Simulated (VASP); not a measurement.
# MnO: magnetic anisotropy, by functional

MnO, Cm (no. 8), 4 atoms in the cell.

| Functional | Largest energy difference between the axes (meV per magnetic atom) | Spin moment (muB per cell) |
|---|---|---|
| PBE | 0.00 | 0.00 |
| LDA | 0.00 | 0.00 |

Limits: this is another structure than the stable one of the compound; only antiparallel moments were run, and another order may be the real one; the mesh and smearing weren't varied, so small differences aren't settled; the dipole interaction of the moments (shape anisotropy) isn't included; these are results with U (5 eV on Mn d).

## Input of the first row

INCAR.step1:
```
SYSTEM = MnO
PREC = Accurate
ENCUT = 450
EDIFF = 1E-8
NELM = 200
ALGO = Normal
ISMEAR = 0
SIGMA = 0.05
LREAL = .False.
LASPH = .True.
LMAXMIX = 4
LORBIT = 11
LWAVE = .False.
LCHARG = .True.
GGA = PE
GGA_COMPAT = .False.
ISYM = 2
LDAU = .True.
LDAUTYPE = 2
LDAUL = 2 -1
LDAUU = 5 0
LDAUJ = 0 0
LDAUPRINT = 1
ISPIN = 2
MAGMOM = 5 -5 0 0
NBANDS = 29
```

INCAR.step2, as INCAR.step1 but for:
```
- LCHARG = .True.
- ISPIN = 2
- MAGMOM = 5 -5 0 0
- NBANDS = 29
+ LCHARG = .False.
+ LSORBIT = .True.
+ LORBMOM = .True.
+ MAGMOM = 0 0 5 0 0 -5 0 0 0 0 0 0
+ SAXIS = -0.7062 0 1
+ ICHARG = 11
+ NBANDS = 58
```

INCAR.step3, as INCAR.step2 but for:
```
- SAXIS = -0.7062 0 1
+ SAXIS = 1 0 0
```

INCAR.step4 changes the same tag again: SAXIS = 0 1 0.

KPOINTS:
```
k-points
0
Gamma
  7 7 5
```

POSCAR:
```
MnO
1.0
   -2.9712935166      1.7169813801      0.0000000000
   -0.9866647635     -1.7169813801     -2.8103092467
   -1.9846287531     -3.4339627602      2.8103092467
Mn O
2 2
Direct
    0.0000340000      0.9995680000      0.5002330000
    0.5000340000      0.4995680000      0.0002330000
    0.4999642500      0.0004307500      0.2497667500
    0.9999642500      0.5004307500      0.7497667500
```

Commands (each step's output is kept before the next begins):
```
cat potpaw_PBE.64/Mn_pv/POTCAR potpaw_PBE.64/O/POTCAR > POTCAR
cp INCAR.step1 INCAR
mpirun -np 4 vasp_std > vasp.out
cp INCAR.step2 INCAR
mpirun -np 4 vasp_ncl > vasp.out
cp INCAR.step3 INCAR
mpirun -np 4 vasp_ncl > vasp.out
cp INCAR.step4 INCAR
mpirun -np 4 vasp_ncl > vasp.out
```

Changes of the last row against the first:
```
(all steps)
- GGA = PE
+ GGA = CA
+ VOSKOWN = 1
- cat potpaw_PBE.64/Mn_pv/POTCAR potpaw_PBE.64/O/POTCAR > POTCAR
+ cat potpaw_LDA.64/Mn_pv/POTCAR potpaw_LDA.64/O/POTCAR > POTCAR
```

VASP 6.6.1 took 385 s on 4 cores (Intel Xeon Platinum 8559C (Emerald Rapids)), a shared host.
